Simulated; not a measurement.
Migration: Mg started in the widest void in zincblende InP, 65 atoms, charge +2

These are results of an electronic-structure code, DFT, PBEsol, PAW, plane waves, not measurements.

Command:

```sh
dft run in.yaml --threads 8 --pin off --max-ram 118750MiB --runs-dir r --events-out ev --progress --plain --backend cuda --devices 0, --max-vram 170GiB
```

The input less its lattice and atoms:

```yaml
crystal:
  symmetry: { detect: false }
kpoints:
  mp_grid: { grid: [1, 1, 1], shift: [0.25, 0.25, 0.25] }
hamiltonian:
  xc: pbesol
total_charge: 2
scf:
  occupations: { method: fermi_dirac, width: 0.01 }
neb:
  images: 5
  f_tol: 0.06
  max_iterations: 90
  relax_end_points: true
```

First end, relaxed:

```xyz
65
Lattice="11.7560 0.0000 0.0000 0.0000 11.7560 0.0000 0.0000 0.0000 11.7560" Properties=species:S:1:pos:R:3 pbc="T T T"
In    0.0011   11.7556   11.7552
In   11.7217   11.7207    5.8405
In   11.7213    5.8418   11.7192
In    0.0224    5.8819    5.8819
In    5.8426   11.7206   11.7197
In    5.8839    0.0195    5.8821
In    5.8839    5.8820    0.0204
In    6.0512    6.0500    6.0493
In    2.9361    2.9346    0.0178
In    2.7859    2.7820    6.0357
In    2.9626    8.8477   11.7215
In    2.9384    8.7969    5.8818
In    8.8489    2.9610   11.7221
In    8.7987    2.9371    5.8820
In    8.8183    8.8173    0.0033
In    8.8593    8.8576    5.8499
In    2.9355    0.0175    2.9334
In    2.9614   11.7224    8.8459
In    2.7818    6.0362    2.7797
In    2.9381    5.8823    8.7963
In    8.8478   11.7225    2.9593
In    8.8179    0.0043    8.8158
In    8.7983    5.8824    2.9360
In    8.8581    5.8504    8.8560
In    0.0197    2.9342    2.9344
In   11.7237    2.9605    8.8472
In   11.7230    8.8470    2.9608
In    0.0052    8.8166    8.8165
In    6.0372    2.7814    2.7842
In    5.8839    2.9368    8.7970
In    5.8838    8.7964    2.9367
In    5.8517    8.8569    8.8577
P     1.4660    1.4645    1.4639
P     1.3638    1.3631    7.4351
P     1.3627    7.4377    1.3609
P     1.4684    7.3480    7.3475
P     7.4370    1.3632    1.3619
P     7.3492    1.4672    7.3472
P     7.3496    7.3482    1.4664
P     7.4646    7.4638    7.4627
P     4.4074    4.4061    1.5383
P     4.4100    4.4085    7.2709
P     4.4052   10.2800    1.4883
P     4.4083   10.2846    7.3248
P    10.2821    4.4036    1.4883
P    10.2868    4.4068    7.3247
P    10.2861   10.2850    1.4596
P    10.2909   10.2896    7.3569
P     4.4073    1.5370    4.4057
P     4.4044    1.4886   10.2794
P     4.4089    7.2706    4.4072
P     4.4082    7.3244   10.2850
P    10.2810    1.4886    4.4026
P    10.2860    1.4597   10.2845
P    10.2865    7.3245    4.4067
P    10.2899    7.3573   10.2881
P     1.5403    4.4061    4.4053
P     1.4901    4.4036   10.2798
P     1.4900   10.2800    4.4030
P     1.4614   10.2850   10.2841
P     7.2728    4.4085    4.4079
P     7.3266    4.4069   10.2847
P     7.3266   10.2848    4.4063
P     7.3586   10.2896   10.2887
Mg    4.4175    4.4207    4.4156
```

The last end differs by the jump below and was relaxed too.

Atom 65 (Mg) jumps. The converged band:

| image | path length (Å) | energy (eV) | x of the mover (Å) | y (Å) | z (Å) |
| --- | --- | --- | --- | --- | --- |
| 0 | 0.00 | 0.000 | 4.418 | 4.421 | 4.416 |
| 1 | 0.44 | 0.070 | 4.597 | 4.597 | 4.237 |
| 2 | 0.87 | 0.249 | 4.822 | 4.822 | 4.009 |
| 3 | 1.31 | 0.348 | 5.062 | 5.061 | 3.765 |
| 4 | 1.86 | 0.139 | 5.367 | 5.366 | 3.457 |
| 5 | 2.41 | -0.352 | 5.662 | 5.661 | 3.161 |
| 6 | 2.95 | -0.575 | 5.883 | 5.881 | 2.942 |

Highest image (3):

```xyz
65
Lattice="11.7560 0.0000 0.0000 0.0000 11.7560 0.0000 0.0000 0.0000 11.7560" Properties=species:S:1:pos:R:3 pbc="T T T"
In   11.7541   11.7527   11.7376
In    0.0236    0.0223    5.8689
In   11.7131    5.8499   11.7176
In   11.7439    5.8798    5.8807
In    5.8511   11.7119   11.7177
In    5.8812   11.7424    5.8808
In    5.8818    5.8804    0.0009
In    6.0172    6.0157    6.1868
In    2.8798    2.8785   11.7495
In    2.9669    2.9654    5.8504
In    2.9609    8.8689   11.6991
In    2.8811    8.8272    5.9411
In    8.8702    2.9596   11.6991
In    8.8286    2.8798    5.9412
In    8.8081    8.8069    0.0146
In    8.8804    8.8791    5.8528
In    2.9311   11.7367    2.9347
In    2.9445    0.0227    8.7893
In    2.6445    6.0103    2.8138
In    2.9344    5.8780    8.8330
In    8.8538   11.7160    2.9531
In    8.8302    0.0001    8.8196
In    8.8203    5.8826    2.9369
In    8.8586    5.8591    8.8639
In   11.7381    2.9298    2.9349
In    0.0240    2.9432    8.7896
In   11.7171    8.8526    2.9534
In    0.0014    8.8289    8.8197
In    6.0117    2.6434    2.8147
In    5.8793    2.9331    8.8331
In    5.8839    8.8190    2.9371
In    5.8603    8.8574    8.8642
P     1.4428    1.4415    1.4884
P     1.5048    1.5037    7.3042
P     1.3536    7.4667    1.3332
P     1.4463    7.3211    7.3685
P     7.4677    1.3526    1.3334
P     7.3223    1.4451    7.3685
P     7.3334    7.3321    1.4826
P     7.4901    7.4890    7.4672
P     4.3821    4.3807    1.4700
P     4.4255    4.4241    7.3549
P     4.4066   10.2765    1.4744
P     4.4083   10.2784    7.3426
P    10.2779    4.4053    1.4744
P    10.2798    4.4070    7.3426
P    10.2855   10.2842    1.4486
P    10.3213   10.3200    7.3474
P     4.4206    1.4545    4.3858
P     4.4007    1.4698   10.2894
P     4.3805    7.3454    4.4297
P     4.4097    7.3369   10.2879
P    10.2759    1.4699    4.4098
P    10.3184    1.4722   10.2500
P    10.2840    7.3400    4.4046
P    10.2868    7.3666   10.2909
P     1.4562    4.4194    4.3857
P     1.4712    4.3995   10.2895
P     1.4712   10.2746    4.4098
P     1.4736   10.3172   10.2500
P     7.3467    4.3794    4.4298
P     7.3384    4.4085   10.2878
P     7.3415   10.2828    4.4046
P     7.3679   10.2856   10.2910
Mg    5.0618    5.0610    3.7654
```

(1) What are the barriers forward and back?

Time: 24 s of wall time on one NVIDIA GB200 with 8 processor threads, on a host shared with other runs; peak host memory 3 GiB.

Results:

(1) 0.348 eV forward and 0.923 eV back, at the single k point (¼, ¼, ¼) without its symmetry partners and without charge corrections. The two differ because the ends are different sites or relaxed into different distortions; from the lower end the barrier is the larger one. The one k point singles out an axis, so the ends can be distorted along it and jumps that symmetry makes equal can differ. The highest image climbed; that it is a first-order saddle isn't proved.
